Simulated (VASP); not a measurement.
# Na: molecular dynamics at constant energy

Na, P6_3/mmc (no. 194), 16 atoms in the cell. PBE, molecular dynamics; PAW potentials Na (PBE set).

Ensemble: NVE; Starting temperature (K): 1000.

## Input

INCAR:
```
  ALGO = Fast
  ANDERSEN_PROB = 0.0
  EDIFF = 1E-6
  ENCUT = 200
  GGA = PE
  IBRION = 0
  ISIF = 2
  ISMEAR = -1
  ISYM = 0
  KPAR = 2
  LASPH = True
  LCHARG = False
  LREAL = Auto
  LWAVE = False
  MDALGO = 1
  NELM = 60
  NELMIN = 4
  NSW = 60
  POTIM = 2.0
  PREC = Normal
  RANDOM_SEED = 276041 0 0
  SIGMA = 0.05
  TEBEG = 1000
```

KPOINTS:
```
k-points
0
Monkhorst-Pack
  2 2 1
```

POSCAR:
```
Na
1.0
    7.5340000000      0.0000000000      0.0000000000
    0.0000000000      6.5246353922      0.0000000000
    0.0000000000      0.0000000000     12.3080000000
Na
16
Direct
    0.2500000000      0.1666666666      0.3750000000
    0.2500000000      0.1666666666      0.8750000000
    0.7500000000      0.1666666666      0.3750000000
    0.7500000000      0.1666666666      0.8750000000
    0.0000000001      0.6666666666      0.3750000000
    0.0000000001      0.6666666666      0.8750000000
    0.5000000000      0.6666666666      0.3750000000
    0.5000000000      0.6666666666      0.8750000000
    0.0000000000      0.3333333334      0.1250000000
    0.0000000000      0.3333333334      0.6250000000
    0.5000000000      0.3333333334      0.1250000000
    0.5000000000      0.3333333334      0.6250000000
    0.2500000000      0.8333333333      0.1250000000
    0.2500000000      0.8333333333      0.6250000000
    0.7500000000      0.8333333333      0.1250000000
    0.7500000000      0.8333333333      0.6250000000
```

Commands:
```
cat potpaw_PBE.64/Na/POTCAR > POTCAR
mpirun -np 2 vasp_std > vasp.out
```

## Result

- Rise of the mean potential energy above the start (meV/atom): 58.6
- Mean temperature (K): 516
- Standard error of the mean temperature (K): 133.1
- Electronic steps per ionic step after the first: 4.0

Course of the run:

| Time (fs) | Temperature (K) | Potential energy less the first (meV/atom) |
|---|---|---|
| 2 | 1000 | 0.0 |
| 12 | 972 | 3.4 |
| 20 | 912 | 10.7 |
| 30 | 796 | 24.7 |
| 38 | 680 | 38.8 |
| 48 | 524 | 57.7 |
| 56 | 409 | 71.7 |
| 66 | 298 | 85.1 |
| 74 | 247 | 91.2 |
| 84 | 234 | 92.8 |
| 92 | 255 | 90.3 |
| 102 | 301 | 84.6 |
| 110 | 340 | 79.9 |
| 120 | 379 | 75.3 |

The mean temperature lies below the starting 1000 K, since the atoms start on their sites and part of their kinetic energy turns into potential energy.

REPORT:
```
MDALGO =   1
         ANDERSEN_PROB =  0.00000000
               SCALING =       0
                 CNEXP =     9.000   14.000
           RANDOM_SEED =            276041                0                0

   original number of atomic DOF:         45
   number of independent constraints:      0
   number of active DOF:                  45

========================================
         MD step No.       1
========================================

  Atomic velocities initialized by STEP_tb

  >Energies
                    E_tot             E_pot             E_kin               EPS                ES
   e_b>   -0.19068507E+02   -0.21007415E+02    0.19389080E+01    0.00000000E+00    0.00000000E+00

  >Temperature
               T_sim     T_inst
   tmprt>   1000.000    999.998

  >Thermostat, num. of collisions:                0

           RANDOM_SEED =            276041              192                0

[... steps left out ...]

========================================
         MD step No.      60
========================================

  >Energies
                    E_tot             E_pot             E_kin               EPS                ES
   e_b>   -0.19068646E+02   -0.19802993E+02    0.73434713E+00    0.00000000E+00    0.00000000E+00

  >Temperature
               T_sim     T_inst
   tmprt>   1000.000    378.742

  >Thermostat, num. of collisions:                0

           RANDOM_SEED =            276041             5856                0
```

OSZICAR:
```
N       E                     dE             d eps       ncg     rms          rms(c)
DAV:   1    -0.115988011876E+02   -0.11599E+02   -0.17765E+03    68   0.260E+02
DAV:   2    -0.206563461147E+02   -0.90575E+01   -0.82409E+01    86   0.368E+01
DAV:   3    -0.210022286982E+02   -0.34588E+00   -0.33967E+00    78   0.709E+00
DAV:   4    -0.210115277488E+02   -0.92991E-02   -0.92921E-02   104   0.128E+00
DAV:   5    -0.210117747882E+02   -0.24704E-03   -0.24703E-03    96   0.163E-01    0.808E-01
RMM:   6    -0.210110647995E+02    0.70999E-03   -0.80920E-04    68   0.154E-01    0.542E-01
RMM:   7    -0.210074765158E+02    0.35883E-02   -0.23287E-03    68   0.280E-01    0.300E-02
RMM:   8    -0.210074170419E+02    0.59474E-04   -0.34278E-05    69   0.316E-02    0.717E-03
RMM:   9    -0.210074142633E+02    0.27786E-05   -0.10128E-05    71   0.166E-02    0.764E-04
RMM:  10    -0.210074147261E+02   -0.46287E-06   -0.20224E-06    49   0.638E-03
      1 T=  1000. E= -.19068507E+02 F= -.21007415E+02 E0= -.20937327E+02  EK= 0.19389E+01 SP= 0.00E+00 SK= 0.00E+00
       N       E                     dE             d eps       ncg     rms          rms(c)
[... left out ...]
     58 T=   365. E= -.19068667E+02 F= -.19776951E+02 E0= -.19742189E+02  EK= 0.70828E+00 SP= 0.00E+00 SK= 0.00E+00
     59 T=   372. E= -.19068661E+02 F= -.19790632E+02 E0= -.19755490E+02  EK= 0.72197E+00 SP= 0.00E+00 SK= 0.00E+00
[... last step whole ...]
       N       E                     dE             d eps       ncg     rms          rms(c)
DAV:   1    -0.198029896952E+02   -0.12358E-01   -0.24679E-04    87   0.814E-02    0.311E-04
RMM:   2    -0.198029923027E+02   -0.26074E-05   -0.26103E-05    64   0.190E-02    0.184E-04
RMM:   3    -0.198029928246E+02   -0.52194E-06   -0.45258E-06    56   0.869E-03    0.204E-04
RMM:   4    -0.198029929665E+02   -0.14195E-06   -0.13494E-06    44   0.461E-03
     60 T=   379. E= -.19068646E+02 F= -.19802993E+02 E0= -.19767408E+02  EK= 0.73435E+00 SP= 0.00E+00 SK= 0.00E+00
```

Limits: 120 fs of 16 atoms are too short for converged averages.

VASP 6.6.1 took 109 s on 2 cores (AMD EPYC 7R13 (Zen 3)), a shared host.
